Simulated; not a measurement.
Elements on the sites of an ideal bcc lattice, at a guessed lattice constant:

```yaml
crystal:
  lattice:
    - [6.16224, 0.00000, 0.00000]
    - [0.00000, 6.16224, 0.00000]
    - [0.00000, 0.00000, 6.16224]
  atoms:
    - { symbol: Cu, position: [0.50000, 0.00000, 0.00000] }
    - { symbol: Cu, position: [0.00000, 0.00000, 0.50000] }
    - { symbol: Cu, position: [0.50000, 0.50000, 0.00000] }
    - { symbol: Cu, position: [0.75000, 0.25000, 0.25000] }
    - { symbol: Cu, position: [0.00000, 0.50000, 0.50000] }
    - { symbol: Cu, position: [0.25000, 0.75000, 0.25000] }
    - { symbol: Cu, position: [0.25000, 0.25000, 0.75000] }
    - { symbol: Cu, position: [0.50000, 0.50000, 0.50000] }
    - { symbol: Cu, position: [0.75000, 0.75000, 0.25000] }
    - { symbol: Cu, position: [0.25000, 0.75000, 0.75000] }
    - { symbol: Ga, position: [0.00000, 0.00000, 0.00000] }
    - { symbol: Ga, position: [0.00000, 0.50000, 0.00000] }
    - { symbol: Ga, position: [0.25000, 0.25000, 0.25000] }
    - { symbol: Ga, position: [0.50000, 0.00000, 0.50000] }
    - { symbol: Ga, position: [0.75000, 0.25000, 0.75000] }
    - { symbol: Ga, position: [0.75000, 0.75000, 0.75000] }
```

Cell and atoms were relaxed without symmetry on coarser meshes and computed once more. Method: DFT PBE, scalar-relativistic, plane waves, PAW.

Plane waves to 420 eV, a k mesh through Γ of 6×6×6 on the computed 16-atom cell and Gaussian smearing (0.10 eV); no spin polarisation.

The relaxation ran on 2×2×2 (shifted) and then 4×4×4 k points with a smearing of 0.1 eV, from sites shaken by 0.02 Å.

Problem. What does the relaxation give?

Solution. A volume of 13.41 Å³/atom and no gap on the mesh. It lies 0.06 eV/atom below the elements' standard states (static lattices, no corrections for gases). The atoms leave their sites by 0.39 Å (root mean square) and 0.52 Å at most, and the cell stretches by up to 11.5 % at fixed volume, so the lattice hasn't survived.

```
CELL_PARAMETERS angstrom
6.23363 -0.01654 0.44212
-0.01529 5.54974 -0.01530
0.44218 -0.01653 6.23363
ATOMIC_POSITIONS crystal
Cu 0.54751 0.00110 0.03396
Cu 0.03353 0.00110 0.54793
Cu 0.54853 0.50420 0.03843
Cu 0.78941 0.24982 0.29095
Cu 0.03801 0.50420 0.54895
Cu 0.21323 0.74817 0.21365
Cu 0.29052 0.24982 0.78983
Cu 0.45466 0.50208 0.45508
Cu 0.79229 0.74955 0.29229
Cu 0.29187 0.74955 0.79271
Ga 0.97368 0.99740 0.97410
Ga 0.96854 0.50421 0.96896
Ga 0.22220 0.26575 0.22262
Ga 0.44714 0.98058 0.44756
Ga 0.69768 0.25456 0.69810
Ga 0.70137 0.74619 0.70179
```

Cost: 2 runs of about 17 core-minutes in all (earlier runs that led there not counted), on Intel Xeon Platinum 8259CL (Skylake/Cascade Lake) (shared hosts).